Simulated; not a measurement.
# RbCl: the band gap up the ladder of functionals

One table from this session's results is given with a row withheld; the runs are named, their logs left out.

Code: an electronic-structure code. PAW datasets, plane waves. All values are calculated for a non-magnetic cell, which may be hypothetical.

## The cell

The cell was relaxed beforehand with r2SCAN.

The symmetry is Pm-3m (No. 221, cubic); conventional cell a = 3.932 Å, 30.41 Å³ an atom. Around Rb lie 8 Cl at 3.41 Å; around Cl lie 8 Rb at 3.41 Å.

Structure file:

```xyz
2
Lattice="3.9325 0.0000 0.0000 0.0000 3.9325 0.0000 0.0000 0.0000 3.9325" Properties=species:S:1:pos:R:3 pbc="T T T"
Rb    0.0000    0.0000    0.0000
Cl    1.9662    1.9662    1.9662
```

The first run:

Input file input.yaml:

```yaml
crystal:
  lattice:
    - [3.9324528238, 0.0, 0.0]
    - [0.0, 3.9324528238, 0.0]
    - [0.0, 0.0, 3.9324528238]
  atoms:
    - { symbol: Rb, position: [0.0, 0.0, 0.0] }
    - { symbol: Cl, position: [0.5, 0.5, 0.5] }
kpoints:
  mp_grid: { grid: [6, 6, 6] }
  band_path:
    path:
      - [[0.0, 0.0, 0.0], [0.0, 0.5, 0.0], [0.5, 0.5, 0.0], [0.0, 0.0, 0.0], [0.5, 0.5, 0.5], [0.0, 0.5, 0.0]]
      - [[0.5, 0.5, 0.5], [0.5, 0.5, 0.0]]
    npoints: 10
hamiltonian:
  xc: pbe
scf:
  occupations: { method: fermi_dirac, width: 0.02 }
  n_extra_bands: 4
output:
  forces: true
  stress: true
  eigenvalues: true
```

Steps of the session up to this table: PBE bands along the symmetry lines; r2SCAN at the same geometry; HSE06 at the same geometry; Single point with PBE+SOC; Single point with PBE0; LDA at the same geometry; One-shot GW from PBE; Quasiparticle levels, G0W0@PBE; DDH-PBE0; HSE06+SOC at the same geometry; Single point with Hartree-Fock; r2SCAN0 at the same geometry.

One table of the session follows, with a row left open; its other results are not shown here.

| level | gap (eV) |
| --- | --- |
| PBE | 4.98 |
| r2SCAN | 5.76 |
| HSE06 | 6.32 |
| PBE+SOC | 4.98 |
| PBE0 | 7.05 |
| LDA | 4.54 |
| G0W0@PBE (181 empty bands) | 7.46 |
| G0W0@PBE (450 empty bands) | 7.59 |
| DDH-PBE0 | 8.12 |
| HSE06+SOC | 6.32 |
| Hartree-Fock | ? |
| r2SCAN0 | 7.49 |

**Question.** Estimate the row for Hartree-Fock.

As computed: gap (eV): 13.56. In the column «gap (eV)» it is the highest.

Meshes: PBE 6×6×6, r2SCAN 6×6×6, HSE06 4×4×4, PBE+SOC 6×6×6, PBE0 4×4×4, LDA 6×6×6, DDH-PBE0 4×4×4, HSE06+SOC 4×4×4, Hartree-Fock 4×4×4, r2SCAN0 4×4×4

What this shows: The gap runs from 4.54 eV (LDA) to 13.56 eV (Hartree-Fock). Against G0W0@PBE, PBE is short by 2.61 eV, at 66 % of it, and r2SCAN 76 %. PBE0 lies 0.73 eV above HSE06, which differs from it by screening the long-range exchange. Hartree-Fock lies above G0W0@PBE by 6.0 eV. G0W0 here is at a finite number of bands, screening cutoff and k mesh, not at the basis limit.

To keep in mind: Warnings in the runs' records: stress exchange threshold loose, stress scf threshold loose.

Time and hardware: 12 timed runs behind this (inputs of 2 atoms) took 0.91 s to 2.1 min of wall time each (median 20 s), on 2 threads (processor not recorded). For example: LDA single point, 0.91 s; PBE band structure, 1.6 s; r2SCAN single point, 2.7 s; PBE0 single point, 21 s; HSE06 single point, 23 s; r2SCAN0 single point, 23 s. This isn't a like-for-like benchmark. The program was a development build.
